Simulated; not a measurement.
An input:

```yaml
crystal:
  lattice:
    - [-1.9919634306, 1.9918043469, 1.3775520024]
    - [1.9918043469, -1.9919634306, 1.3775520024]
    - [3.2811069799, 3.2811069799, -1.3778433645]
  atoms:
    - { symbol: Mo, position: [0.9999597933, 4.02067e-05, 0.0] }
    - { symbol: Mo, position: [0.7500402067, 0.2499597933, 0.5] }
hamiltonian:
  xc: pbe
  pseudopotentials:
    kind: paw
    paw:
      Mo: "pseudopotentials/Mo.paw"
basis:
  ecutwfc: 420
  fft_grid_basis: typed
kpoints:
  mp_grid: { grid: [15, 15, 8], shift: [0, 0, 0] }
magnetization:
  spin_polarized: false
scf:
  occupations: { method: fermi_dirac, width: 0.1 }
  lower_state_search: "off"
output:
  stress: true
```

Output

```
Engine: dft, x86_64-unknown-linux-gnu
Pseudopotentials: kind: paw
Pseudopotential: Mo, paw, valence charge 14, recommended cutoff 420 eV (normal) 
Functional definition: PBE
  parameter kappa = 0.804
  parameter beta = 0.06672455060314922
  exchange = pbe_x(kappa = kappa, mu = beta*pi^2/3)
  correlation = pbe_c(beta = beta)
Crystal: 2 atoms, lattice volume = 36.012 Å³
Basis set: ecut = 420 eV, 707 PW (Γ)
Bands: 18, of which v1, the nominal top of the filled ones, is band 14 counted from 1 (13 counted from 0)
Symmetry: 4 space group operations
Space group: C2/c (ITA 15), of the structure as read, at distance tolerance 3.3e-5 Å
k-points: 488 of 1800
Non-local potential: Mo, projectors of the file, l = 0: 3, l = 1: 2, l = 2: 2, l = 3: 1
PAW form: soft (Blöchl's): semilocal exchange-correlation on the pseudo side does not see the compensation charge
PAW one-centre angular grid: Mo, 590 points (default); XC on 64 Gauss nodes
Initial density: superposition of atomic densities (neutral atoms: chi_scale 0, normalization atom), corrected by the library's trained network
Initial wavefunctions: pseudopotential atomic-orbital guess
Functional: x = pbe(κ = 0.804, μ = 0.2195149727645171), c = pbe(β = 0.06672455060314922)
SCF iter   1: F=—  HF=-9911.318457 eV  |F-HF|=—  |Δ(HF+E_count)|=         —  Δρ=4.43e-3  dr2=2.64e-3  ethr=1.77e-3  ⟨swp⟩=5.0  Hψ=90332  notcnv=0  defer=22
automatic band count: the SCF goes on with 22 bands, as 18 were too few: the levels above may hold too much charge
SCF iter   2: F=—  HF=-9911.318281 eV  |F-HF|=—  |Δ(HF+E_count)|=   1.75e-4  Δρ=2.52e-3  dr2=8.68e-4  ethr=9.44e-6  ⟨swp⟩=1.5  Hψ=16127  notcnv=0  defer=22
SCF iter   3: F=—  HF=-9911.318314 eV  |F-HF|=—  |Δ(HF+E_count)|=   3.23e-5  Δρ=1.91e-4  dr2=7.00e-6  ethr=3.10e-6  ⟨swp⟩=2.0  Hψ=13459  notcnv=0  defer=22
SCF iter   4: F=—  HF=-9911.318314 eV  |F-HF|=—  |Δ(HF+E_count)|=   2.49e-7  Δρ=4.76e-5  dr2=7.38e-7  ethr=2.50e-8  ⟨swp⟩=2.0  Hψ=17339  notcnv=0  defer=22
iter 5 did not close the SCF: its close was put off for the readings that it lacked (scf_convergence_deferred on its scf_iter line)
SCF iter   5: F=-9911.318314 eV  HF=-9911.318314 eV  |F-HF|=8.92e-9  |Δ(HF+E_count)|=   1.75e-7  Δρ=9.18e-6  dr2=8.13e-9  ethr=2.63e-9  ⟨swp⟩=2.8  Hψ=17938  notcnv=0  defer=22
SCF iter   6: F=-9911.318314 eV  HF=-9911.318314 eV  |F-HF|=5.82e-11  |Δ(HF+E_count)|=   9.71e-9  Δρ=1.46e-6  dr2=2.36e-10  ethr=2.90e-11  ⟨swp⟩=1.1  Hψ=30937  notcnv=0
SCF 1 converged in 6 iterations: F = -9911.318314 eV  dr2 = 2.36e-10
SCF converged after 6 iterations
Free energy (F): -9911.318314 eV
Harris-Foulkes:  -9911.318314 eV  (|F-HF|=5.82e-11)
Internal energy: -9911.263657 eV  (E = F + TS)
E sigma→0 (E₀):  -9911.290985 eV
Entropy (-TS):   -0.054657 eV (-27.329 meV/atom)
Fermi energy:    17.656929 eV
--- Per-component energies (eV) ---
  E_band       = -196.161778
  E_kinetic    = 872.707144
  E_local      = -1786.787099  (includes V_loc(G=0)·N_el)
  E_nonlocal   = 285.083235
  E_hartree    = 586.495047
  E_xc         = -363.457927
  E_vxc        = -453.249871  (∫ρ·V_xc dr)
  E_paw        = -6401.832295  (= ΣΔE_a)
  E_vpaw       = -286.904978  (= ΣTr[D̂ρ^β])
  E_aug_tail   = 0.000081  (compensation charges beyond the density's cutoff)
  E_ewald      = -3103.471842
  E_smearing   = -0.054657  (= −TS)
  E_closure    = 0.000000  (closes the sum)
  Σ components = -9911.318314   (vs F -9911.318314, Δ=0.00e0)
--- Stress (GPa, compression-positive) ---
      -21.697789      -1.072412      -0.006328
       -1.072412     -21.697789      -0.006328
       -0.006328      -0.006328     -21.862700
  P = ⅓ Tr σ = -21.7528 GPa (-217.528 kbar)
```

Command:

```sh
dft run input.yaml --threads 1 --pin off --max-ram 3584MiB --backend cpu --events-out ev --progress --plain --runs-dir out
```

On 1 thread of Intel(R) Xeon(R) Platinum 8259CL CPU @ 2.50GHz (Skylake/Cascade Lake) (shared host) this took about 39 s of wall time and 32 s of CPU time.
